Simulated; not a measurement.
# Settings compared: MnAs

The command:

```bash
dft run input.yaml --threads 1 --pin off --max-ram 2560MiB --backend cpu --events-out ev --progress --plain --runs-dir out
```

The input file (plane waves):

```yaml
crystal:
  lattice:
    - [0.0, 2.61830338, 2.61830338]
    - [2.61830338, 0.0, 2.61830338]
    - [2.61830338, 2.61830338, 0.0]
  atoms:
    - { symbol: Mn, position: [0.0, 0.0, 0.0], spin: 4.0 }
    - { symbol: As, position: [0.5, 0.5, 0.5] }
kpoints:
  mp_grid: { grid: [6, 6, 6], shift: [0, 0, 0] }
magnetization:
  spin_polarized: true
scf:
  occupations: { method: fermi_dirac, width: 0.0712 }
hamiltonian:
  pseudopotentials: { kind: paw }
  xc: pbe
  hubbard:
    projectors: all-electron-ortho-atomic
    sites: [{ species: Mn, l: d, u_eff: 1.83 }]
basis:
  ecutwfc: 420
output:
  forces: true
  stress: true
  eigenvalues: true
```

Origin of the cell: a known structure type with other elements, at an estimated volume, so it need not be a known compound.

Output of this run (shortened):

```
Mn: projections on atomic orbitals take those of the free atom [Ne] 3s2 3p6 3d5 4s2, of charge +0.00 (hamiltonian.pseudopotentials.projection_atoms); the dataset's partial waves leave at most […]
As: projections on atomic orbitals take those of the free atom [Ar] 3d10 4s2 4p3, of charge +0.00 (hamiltonian.pseudopotentials.projection_atoms); the dataset's partial waves leave at most 1. […]
Pseudopotentials: kind: paw
Pseudopotential: Mn, paw, valence charge 15, recommended cutoff 420 eV (normal), Mn.paw
Pseudopotential: As, paw, valence charge 15, recommended cutoff 420 eV (normal), As.paw
Functional definition: PBE
  exchange = pbe_x(kappa = kappa, mu = beta*pi^2/3)
  correlation = pbe_c(beta = beta)
Crystal: 2 atoms, lattice volume = 35.900 Å³
Basis set: ecut = 420 eV, 725 PW (Γ), exchange–correlation on 50×50×50 points (8 copies of the dense FFT grid, shifted against one another)
Bands: 21, of which v1, the nominal top of the filled ones, is band 15 counted from 1 (14 counted from 0)
Symmetry: 48 space group operations
[… 9 lines left out …]
Starting moments: Σ|m| = 4 μB on 1 of 2 sites
Functional: x = pbe(κ = 0.804, μ = 0.219515), c = pbe(β = 0.066725)
SCF iter   1: F=—  HF=-8753.892814 eV  Δρ=2.66e-2  dr2=1.65e-1  dr2_m=1.32e-1  M=3.942 μB ∫|m|=4.270 μB
SCF iter   2: F=—  HF=-8754.170531 eV  Δρ=1.04e-2  dr2=7.87e-2  dr2_m=5.40e-3  M=3.952 μB ∫|m|=4.433 μB
SCF iter   3: F=—  HF=-8754.255362 eV  Δρ=5.83e-3  dr2=2.41e-2  dr2_m=3.92e-4  M=3.948 μB ∫|m|=4.453 μB  defer=3
SCF iter   4: F=—  HF=-8754.311552 eV  Δρ=2.04e-3  dr2=5.94e-3  dr2_m=2.46e-5  M=3.948 μB ∫|m|=4.452 μB  defer=3
SCF iter   5: F=—  HF=-8754.339038 eV  Δρ=1.63e-3  dr2=3.75e-3  dr2_m=2.79e-5  M=3.955 μB ∫|m|=4.462 μB  defer=3
[… 3 lines left out …]
SCF iter   9: F=—  HF=-8754.363857 eV  Δρ=1.01e-3  dr2=1.39e-3  dr2_m=7.95e-6  M=3.957 μB ∫|m|=4.448 μB  defer=3
SCF iter  10: F=—  HF=-8754.363589 eV  Δρ=1.49e-4  dr2=1.11e-6  dr2_m=5.12e-6  M=3.958 μB ∫|m|=4.451 μB  defer=3
SCF iter  11: F=—  HF=-8754.363598 eV  Δρ=8.43e-5  dr2=2.70e-7  dr2_m=1.51e-6  M=3.958 μB ∫|m|=4.450 μB  defer=3
SCF iter  12: F=-8754.363601 eV  HF=-8754.363601 eV  Δρ=8.68e-6  dr2=2.47e-8  dr2_m=1.20e-8  M=3.958 μB ∫|m|=4.449 μB
SCF iter  13: F=-8754.363601 eV  HF=-8754.363601 eV  Δρ=4.20e-6  dr2=6.16e-9  dr2_m=1.95e-9  M=3.958 μB ∫|m|=4.449 μB
SCF 1 converged in 13 iterations: F = -8754.363601 eV  dr2 = 6.16e-9
SCF converged after 13 iterations
an eigenvalue changed by more than its tolerance at an iteration that met the thresholds in force, so the SCF went on 1 time: the last check found none over its tolerance
Magnetization: 3.9584 μB (16.9792 up, 13.0208 down)
Absolute magnetization: 4.4474 μB (∫|ρ↑−ρ↓|, with the PAW one-centre terms)
Spin contamination: 0.2468 ħ² per cell (⟨S²⟩ above its minimum at these occupations)
Per-site moments (μB) at R_I (Å): [(3.966392, 1.080050), (-0.179656, 1.080050)]
Free energy (F): -8754.363601 eV
Harris-Foulkes:  -8754.363601 eV  (|F-HF|=6.58e-9)
Internal energy: -8754.357531 eV  (E = F + TS)
E sigma→0 (E₀):  -8754.360566 eV
Entropy (-TS):   -0.006070 eV (-3.035 meV/atom)
Fermi energy:    12.586215 eV
--- Per-component energies (eV) ---
  E_band       = -485.819891
  E_kinetic    = 403.581877
  E_local      = -3622.153898  (includes V_loc(G=0)·N_el)
  E_nonlocal   = -421.151872
  E_hartree    = 1726.910669
  E_xc         = -191.273923
  E_vxc        = -222.577673  (∫ρ·V_xc dr)
  E_hubbard    = 0.671907  (on-site DFT+U / exact-exchange correction)
  E_vhub       = -3.661395  (the Hubbard potential's part of the band-sum identity)
  E_paw        = -3140.036110  (= ΣΔE_a)
  E_vpaw       = -73.683019  (= ΣTr[D̂ρ^β])
  E_aug_tail   = -0.000003  (compensation charges beyond the density's cutoff)
  E_ewald      = -3510.906177
[… 2 lines left out …]
  Σ components = -8754.363601   (vs F -8754.363601, Δ=0.00e0)
--- Forces (eV/Å), atoms counted from 1 ---
  atom   1  Mn    -0.000000    -0.000000     0.000000
  atom   2  As     0.000000    -0.000000     0.000000
  max |Σ_I F_I| component: 0.0 eV/Å
--- Stress (GPa, compression-positive) ---
        2.097921       0.000000       0.000000
        0.000000       2.097921      -0.000000
        0.000000      -0.000000       2.097921
  P = ⅓ Tr σ = 2.0979 GPa (20.979 kbar)
Occupation matrices written to <dir>
```

The same input was run again with these changes:

1. `basis.xc_grid` default → 3; `hamiltonian.hubbard` { projectors: all-electron-ortho-atomic, sites: [{ species: Mn, l: d, u_eff: 1.83 }] } → { sites: [{ species: Mn, l: d, u_eff: 1.0 }], double_counting: amf }
2. `basis.xc_grid` default → 1; `scf.occupations.method` fermi_dirac → methfessel_paxton; `scf.occupations.width` 0.0712 → 0.15
3. `scf.algorithm` default → direct_min; `basis.xc_grid` default → 1
4. `crystal.atoms[0].symbol` Mn → MNx; `scf.max_iter` default → 100

| run | end | SCF iterations | P (GPa) | max force component (eV/Å) | moment (μB) | ΔE(σ→0) (meV/atom) |
| --- | --- | --- | --- | --- | --- | --- |
| base | converged | 13 | 2.10 | 0.000 | 3.96 | 0 |
| 1 | converged | 14 | -3.08 | 0.000 | 3.77 | – |
| 2 | converged | 12 | 1.91 | 0.000 | 3.94 | -0.01 |
| 3 | converged | 11 | 2.10 | 0.000 | 3.96 | 0.00 |
| 4 | input refused | 0 | – | – | – | – |

Energies are compared only where functional, datasets, charge and starting cell are the same.

Caveats of the base run: one start, so the magnetic state may not be the lowest; the k mesh is coarse if the cell is a metal.

Time of the base run: 3.4 s of wall time on 1 CPU thread(s) of a shared host, from the program's own first density.
